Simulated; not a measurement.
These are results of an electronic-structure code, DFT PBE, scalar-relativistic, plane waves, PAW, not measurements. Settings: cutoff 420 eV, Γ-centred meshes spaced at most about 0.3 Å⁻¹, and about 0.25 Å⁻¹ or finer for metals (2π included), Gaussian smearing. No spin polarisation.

Formation energies are uncorrected and refer to the elements' standard structures at the same level (N₂ as a molecule).

Temperature and zero-point effects are left out. The comparison covers the computed candidates alone.

A search for Zr3AlN4 gave 11 distinct relaxed structures. Coordination counts N atoms around Al and Zr (those within 1.25 times the shortest such distance or 1.15 times the sum of covalent radii, 1.27 where that leaves under three; the shortest distance is added where it exceeds 1.18 times the sum of covalent radii). Cells relaxed within their symmetry can be saddle points.

Question: Which structure of Zr3AlN4 came out lowest?

Answer: The one with Zr and Al ordered on rock salt sites, space group R-3m (No. 166), reached from: a cell proposed by chemical analogy. It has a = 3.159 Å, c = 31.424 Å, 11.3 Å³/atom, no gap on the mesh. Zr on a site of symmetry -3m is surrounded by 6 N at 2.28 Å and 12 Zr at 3.16–3.24 Å; Zr on a site of symmetry 3m is surrounded by 6 N at 2.25–2.33 Å, 3 Al at 3.14 Å and 9 Zr at 3.16–3.24 Å; Al is surrounded by 6 N at 2.14 Å, 6 Zr at 3.14 Å and 6 Al at 3.16 Å; N on its first site is surrounded by 6 Zr at 2.25–2.28 Å; 1 more site not described. Its energy over the elements is −1.47 eV/atom. It lies below the elements, which doesn't yet make it stable against other compounds or structures. An observed structure of this formula, if there is one, may be missing.

Space group R-3m:H (No. 166). a = 3.159 Å, b = 3.159 Å, c = 31.424 Å, α = 90.00°, β = 90.00°, γ = 120.00°
| atom | site | symmetry | x | y | z |
| --- | --- | --- | --- | --- | --- |
| Zr | 3b | -3m | 0.3333 | 0.6667 | 0.1667 |
| Zr | 6c | 3m | 0.0000 | 0.0000 | 0.2519 |
| Al | 3a | -3m | 0.0000 | 0.0000 | 0.0000 |
| N | 6c | 3m | 0.6667 | 0.3333 | 0.2102 |
| N | 6c | 3m | 0.3333 | 0.6667 | 0.2979 |

Question: How much higher is the Pm-3m structure with 11.7 Å³/atom and coordination Zr 6, Al 6 from 2.3 Å (reached from: Zr and Al ordered on rock salt sites)?

Answer: 102 meV/atom. It has no gap on its mesh.

Question: How much higher is the Pmmm structure with 11.4 Å³/atom and coordination Zr 6, Al 6 (reached from: MnNi3O4 type (Pmmm))?

Answer: 18 meV/atom. It has no gap on its mesh.

Some types were kept out of the candidates beforehand, so the set may lack a known form.
